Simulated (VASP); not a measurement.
## A few sheets of TiTe2: what the settings do to the level below the vacuum

Aim: find which settings matter for a slab model of a few sheets of TiTe2, and what they cost.

Program: VASP 6.6.1. Level of theory: LDA, no spin polarisation; plane waves and PAW (Te, Ti), in the first sound run; inputs show where later runs differ. Results are calculated unless marked as measured.

## (1) The structure

The cell holds 6 atoms: 4 Te and 2 Ti. Cell: a = 3.777 Å, b = 3.777 Å, c = 24.913 Å, α = 90.0°, β = 90.0°, γ = 120.0°. It derives from TiTe2. A few sheets cut from a layered arrangement of the crystal. Vacuum lies along c.

Structure file:

```
Te Ti
1.0
     3.77700    0.00000    0.00000
    -1.88850    3.27098    0.00000
     0.00000    0.00000   24.91335
Te Ti
4 2
Direct
  0.66667 0.33333 0.69896
  0.33333 0.66667 0.56187
  0.66667 0.33333 0.43813
  0.33333 0.66667 0.30104
  0.00000 0.00000 0.63041
  0.00000 0.00000 0.36959
```

## (2) The base run

The base run sets the number that all others are held against.

Input file INCAR:

```
SYSTEM = TiTe2
PREC = Normal
ENCUT = 350
EDIFF = 1E-06
NELM = 120
ISMEAR = 0
SIGMA = 0.05
LREAL = .FALSE.
ALGO = Normal
GGA = CA
NBANDS = 22
LASPH = .TRUE.
LORBIT = 11
LWAVE = .FALSE.
LCHARG = .FALSE.
KPAR = 4
IDIPOL = 3
LDIPOL = .TRUE.
DIPOL = 0.5 0.5 0.5
LVHAR = .TRUE.
LVACPOTAV = .TRUE.
NEDOS = 1500
```

Input file POSCAR:

```
TiTe2
1.0
    3.7770000000      0.0000000000      0.0000000000
   -1.8885000000      3.2709779500      0.0000000000
    0.0000000000      0.0000000000     24.9133488000
Te Ti
4 2
Direct
    0.6666666670      0.3333333330      0.6989565690
    0.3333333330      0.6666666670      0.5618674600
    0.6666666670      0.3333333330      0.4381325400
    0.3333333330      0.6666666670      0.3010434310
    0.0000000000      0.0000000000      0.6304120140
    0.0000000000      0.0000000000      0.3695879860
```

Input file KPOINTS:

```
Automatic mesh
0
Gamma
9 9 1
0 0 0
```

PAW data sets: Te and Ti (PBE family, release 64).

On the command line:

```bash
$ mpirun -np 4 vasp_std
```

The program printed:

```text
[banner, memory and clock lines left out]
running    4 mpi-ranks, on    1 nodes
 distrk:  each k-point on    1 cores,    4 groups
 distr:  one band on    1 cores,    1 groups

 POSCAR found type information on POSCAR TeTi
 POSCAR found :  2 types and       6 ions
|                                                                             |
|               ----> ADVICE to this user running VASP <----                  |
|                                                                             |
|     You enforced a specific xc type in the INCAR file but a different       |
|     [... a line on the potential file left out ...]
|     I HOPE YOU KNOW WHAT YOU ARE DOING!                                     |
|                                                                             |

 LDA part: xc-table for (Slater(with rela. corr.)+CA(PZ))
 , standard interpolation
 POSCAR, INCAR and KPOINTS ok, starting setup
 FFT: planning ... GRIDC
 FFT: planning ... GRID_SOFT
 FFT: planning ... GRID
 WAVECAR not read
 entering main loop
       N       E                     dE             d eps       ncg     rms          rms(c)
DAV:   1     0.179146153862E+03    0.17915E+03   -0.83887E+03   528   0.809E+02
DAV:   2    -0.162061875778E+02   -0.19535E+03   -0.18646E+03   696   0.190E+02
DAV:   3    -0.399113671188E+02   -0.23705E+02   -0.22500E+02   716   0.701E+01
DAV:   4    -0.410049490230E+02   -0.10936E+01   -0.10839E+01   760   0.165E+01
DAV:   5    -0.410265066467E+02   -0.21558E-01   -0.21535E-01   724   0.269E+00    0.192E+01
DAV:   6    -0.407723877952E+02    0.25412E+00   -0.59508E+01   684   0.406E+01    0.183E+01
DAV:   7    -0.382056880711E+02    0.25667E+01   -0.74279E+01   750   0.607E+01    0.121E+01
DAV:   8    -0.371261374805E+02    0.10796E+01   -0.36811E+00   580   0.100E+01    0.689E+00
DAV:   9    -0.362388951075E+02    0.88724E+00   -0.29619E+00   730   0.103E+01    0.213E+00
DAV:  10    -0.362245142055E+02    0.14381E-01   -0.58032E-02   658   0.138E+00    0.148E+00
DAV:  11    -0.362103255257E+02    0.14189E-01   -0.31687E-02   688   0.121E+00    0.777E-01
DAV:  12    -0.362084059239E+02    0.19196E-02   -0.70273E-03   650   0.517E-01    0.206E-01
DAV:  13    -0.362082777068E+02    0.12822E-03   -0.21445E-03   776   0.264E-01    0.102E-01
DAV:  14    -0.362082375245E+02    0.40182E-04   -0.41462E-04   540   0.123E-01    0.737E-02
DAV:  15    -0.362084225855E+02   -0.18506E-03   -0.58159E-04   622   0.126E-01    0.733E-02
DAV:  16    -0.362084814805E+02   -0.58895E-04   -0.39468E-05   594   0.439E-02    0.483E-02
DAV:  17    -0.362085774155E+02   -0.95935E-04   -0.37194E-05   560   0.311E-02    0.345E-02
DAV:  18    -0.362086814679E+02   -0.10405E-03   -0.31843E-05   546   0.224E-02    0.218E-02
DAV:  19    -0.362087127887E+02   -0.31321E-04   -0.31948E-06   462   0.838E-03    0.134E-02
DAV:  20    -0.362087612201E+02   -0.48431E-04   -0.56839E-06   474   0.821E-03    0.610E-03
DAV:  21    -0.362087895942E+02   -0.28374E-04   -0.40727E-06   494   0.112E-02    0.107E-02
DAV:  22    -0.362088109350E+02   -0.21341E-04   -0.11031E-06   354   0.569E-03    0.618E-03
DAV:  23    -0.362088159897E+02   -0.50547E-05   -0.21296E-07   264   0.192E-03    0.471E-03
DAV:  24    -0.362088196621E+02   -0.36724E-05   -0.77604E-07   304   0.597E-03    0.323E-03
DAV:  25    -0.362088231780E+02   -0.35159E-05   -0.85977E-07   340   0.336E-03    0.193E-03
DAV:  26    -0.362088232353E+02   -0.57298E-07   -0.99520E-08   264   0.210E-03
|                                                                             |
|           W    W    AA    RRRRR   N    N  II  N    N   GGGG   !!!           |
|           W    W   A  A   R    R  NN   N  II  NN   N  G    G  !!!           |
|           W    W  A    A  R    R  N N  N  II  N N  N  G       !!!           |
|           W WW W  AAAAAA  RRRRR   N  N N  II  N  N N  G  GGG   !            |
|           WW  WW  A    A  R   R   N   NN  II  N   NN  G    G                |
|           W    W  A    A  R    R  N    N  II  N    N   GGGG   !!!           |
|                                                                             |
|     Did not find any points to average over, which means that no vacuum     |
|     field-free region was found. Please increase the size of  your cell     |
|     in the dimension of the dipole correction to obtain accurate            |
|     workfunction values.                                                    |
|                                                                             |

   1 F= -.36208823E+02 E0= -.36205934E+02  d E =-.577939E-02
```

Elapsed: 7.4 s, on 4 MPI ranks of Intel Xeon 6975P-C (Granite Rapids), shared host; peak memory 0.74 GiB.

The logs omit lines about the potential files and the build; timing stands in the text.

From OUTCAR (step 2):

```text
ion  position               nearest neighbor table
   1  0.667  0.333  0.699-   5 2.77   5 2.77   5 2.77
   2  0.333  0.667  0.562-   5 2.77   5 2.77   5 2.77
   3  0.667  0.333  0.438-   6 2.77   6 2.77   6 2.77
   4  0.333  0.667  0.301-   6 2.77   6 2.77   6 2.77
   5  0.000  0.000  0.630-   2 2.77   2 2.77   2 2.77   1 2.77   1 2.77   1 2.77
   6  0.000  0.000  0.370-   3 2.77   3 2.77   3 2.77   4 2.77   4 2.77   4 2.77

  LATTYP: Found a hexagonal cell.
 ALAT       =     3.7770000000
 C/A-ratio  =     6.5960679905

 Subroutine GETGRP returns: Found 12 space group operations
 (whereof 12 operations were pure point group operations)

The static configuration has the point symmetry D_3d.

 Found     12 irreducible k-points:

   k-points           NKPTS =     12   k-points in BZ     NKDIM =     12   number of bands    NBANDS=     22

   dimension x,y,z NGX =    18 NGY =   18 NGZ =  120
   dimension x,y,z NGXF=    36 NGYF=   36 NGZF=  240

   ENCUT  =  350.0 eV  25.72 Ry    5.07 a.u.   5.76  5.76 38.00*2*pi/ulx,y,z

   NELECT =      32.0000    total number of electrons

 k-points in reciprocal lattice and weights: Automatic mesh
   0.00000000  0.00000000  0.00000000       0.012
   0.11111111  0.00000000  0.00000000       0.074
   0.22222222  0.00000000  0.00000000       0.074
   0.33333333  0.00000000  0.00000000       0.074
   0.44444444  0.00000000  0.00000000       0.074
   0.11111111  0.11111111  0.00000000       0.074
   0.22222222  0.11111111  0.00000000       0.148
   0.33333333  0.11111111  0.00000000       0.148
   0.44444444  0.11111111  0.00000000       0.074
   0.22222222  0.22222222  0.00000000       0.074
   0.33333333  0.22222222  0.00000000       0.148
   0.33333333  0.33333333  0.00000000       0.025

 dipolmoment           0.000000      0.000000      0.000000 electrons x Angstroem

 average (electrostatic) potential at core
       1 -93.2597       2 -93.4057       3 -93.4057       4 -93.2597       5 -29.5389
       6 -29.5389

 E-fermi :   0.2515

 k-point     1 :       0.0000    0.0000    0.0000
  band No.  band energies     occupation
    ...
      8      -1.3147      2.00000
      9      -1.3147      2.00000
     10      -1.2772      2.00000
     11      -1.2772      2.00000
     12      -0.1459      2.00000
     13       0.6364      0.00000
     14       0.6364      0.00000
     15       0.6422      0.00000
     16       0.6422      0.00000
     17       0.7148      0.00000
    ...

 k-point     2 :       0.1111    0.0000    0.0000
  band No.  band energies     occupation
    ...
     11      -0.9368      2.00000
     12      -0.2714      2.00000
     13      -0.1150      2.00000
     14       0.0316      2.00000
     15       0.2422      1.20598
     16       0.3158      0.06893
     17       0.6475      0.00000
     18       0.8016      0.00000
     19       1.3682      0.00000
     20       1.4859      0.00000
    ...

 k-point     3 :       0.2222    0.0000    0.0000
  band No.  band energies     occupation
    ...
     12      -1.2236      2.00000
     13      -0.8560      2.00000
     14      -0.2474      2.00000
     15      -0.1509      2.00000
     16      -0.1182      2.00000
     17       0.4586      0.00000
     18       0.5841      0.00000
     19       1.4188      0.00000
     20       1.5692      0.00000
     21       1.7065      0.00000
    ...

  Total       -4.5913706     -4.5913706     -2.6173918      0.0000000      0.0000000      0.0000000
  in kB      -23.8999073    -23.8999073    -13.6245639      0.0000000      0.0000000      0.0000000
  external PRESSURE =     -20.4747929 kB  Pullay stress =       0.0000000 kB

  energy-cutoff  :      350.00
  volume of cell :      307.79
      direct lattice vectors                 reciprocal lattice vectors
     3.777000000  0.000000000  0.000000000     0.264760392  0.152859484  0.000000000
    -1.888500000  3.270977950  0.000000000     0.000000000  0.305718967  0.000000000
     0.000000000  0.000000000 24.913348800     0.000000000  0.000000000  0.040139124

 POSITION                                       TOTAL-FORCE (eV/Angst)
 -----------------------------------------------------------------------------------
      1.88850      1.09033     17.41335         0.000000     -0.000000     -0.260066
     -0.00000      2.18065     13.99800         0.000000     -0.000000      0.282072
      1.88850      1.09033     10.91535         0.000000      0.000000     -0.282072
     -0.00000      2.18065      7.50000        -0.000000      0.000000      0.260066
      0.00000      0.00000     15.70567        -0.000000     -0.000000     -0.137974
      0.00000      0.00000      9.20767        -0.000000      0.000000      0.137974
 -----------------------------------------------------------------------------------
    total drift:                                0.000000     -0.000000      0.000000

  FREE ENERGIE OF THE ION-ELECTRON SYSTEM (eV)
  ---------------------------------------------------
  free  energy   TOTEN  =       -36.2088232353 eV

  energy  without entropy=      -36.2030438425  energy(sigma->0) =      -36.20593354

 vacuum level on the upper side and lower side of the slab         5.483         5.483

 total charge
# of ion       s       p       d       tot
------------------------------------------
    1        1.392   1.992   0.033   3.416
    2        1.391   1.985   0.037   3.413
    3        1.391   1.985   0.037   3.413
    4        1.392   1.992   0.033   3.416
    5        0.393   0.578   2.392   3.363
    6        0.393   0.578   2.392   3.363
--------------------------------------------------
tot          6.352   9.110   4.922  20.384

[... 3 further parts left out ...]
```

This run has no spin polarisation, so a moment on Ti, if there is one, isn't seen. The PAW data sets were made with PBE, though LDA sets exist; this is a small mismatch. The data set Ti keeps the semicore shell frozen, which is cheaper and a little less accurate.

Numbers from this step:

```yaml
electronic_cycles: 26
electrons: 32
free_energy_toten: -36.21 eV
energy_at_zero_smearing: -36.21 eV
fermi_energy: 0.2515 eV
labelled_metallic_from_the_levels_on_this_mesh: yes
dipole_moment: 0, 0, 0 e·Å
vacuum_levels: 5.483, 5.483 eV
work_functions_of_the_upper_and_lower_face: 5.231, 5.231 eV
highest_filled_level_below_the_vacuum: 5.231 eV
```

Zero at the Fermi level. Planar average of the electrostatic potential against height:

height (Å), planar average of the electrostatic potential (eV) and a bar from the least value:
```
        0        5.2 ##############################
        1        5.2 ##############################
        2        5.2 ##############################
        3        5.2 ##############################
        4        5.2 ##############################
        5        5.2 ##############################
        6        4.4 #############################
        7       -8.5 ##########
        8       -9.8 ########
        9       -2.2 ###################
       10       -3.0 ##################
       11      -14.9 
       12        2.3 ##########################
       13        1.6 #########################
       14      -15.2 
       15       -2.4 ###################
       16       -2.1 ###################
       17      -11.4 ######
       18       -6.4 #############
       19        4.6 #############################
       20        5.2 ##############################
       21        5.2 ##############################
       22        5.2 ##############################
       23        5.2 ##############################
       24        5.2 ##############################
```

Density of states in the PAW spheres, an atom over height of the layer and energy from the Fermi level.

Ten even steps from '_' (0.00 states/eV) to '@' (2.20 states/eV), each cell a mean:
```
__@@____@@__
__--____--__
..::....::..
............
::--::::--::
--##----##--
--++::::++--
::--::::--::
..::....::..
............
::::....::::
....::::....
....::::....
____________
____________
____________
____________
____________
____________
____________
____________
____________
```
Columns: height of the layer (Å) from 7.5 to 17.4 (not evenly spaced); rows upwards: energy from the Fermi level (eV) from -7.9 to 0.5.

Force by atom:

```tsv
atom	x (eV/Å)	y (eV/Å)	z (eV/Å)	size
Te1	0.000	0.000	-0.260	0.260
Te2	0.000	0.000	0.282	0.282
Te3	0.000	0.000	-0.282	0.282
Te4	0.000	0.000	0.260	0.260
Ti5	0.000	0.000	-0.138	0.138
Ti6	0.000	0.000	0.138	0.138
```

The highest filled level lies 5.23 eV below the vacuum at the upper face.

Only the dipole across the slab is computed (IDIPOL = 3); zeros along the plane are no results.

The map of layer states is cut here 0.5 eV above the Fermi level, so it leaves out the states above that.

(Part 1 of 5 ends here.)

[Lines on the potential files, build, host, timing and source positions are cut from VASP's logs without a mark.]

[Logs are printed without paths, hosts, clocks, repeated set-up lines and the standing remarks that a program may print on its own settings, such as how far it seeks lower states.]

[Hosts, paths, dates, database ids (printed as entryN), source tags and the programs' standing remarks are cut or masked in the printed files.]

[In band tables of VASP the shares of atoms and orbitals are scaled to a sum of 1 inside the atoms' spheres.]

[Runs that stopped without an error message from VASP are left out.]
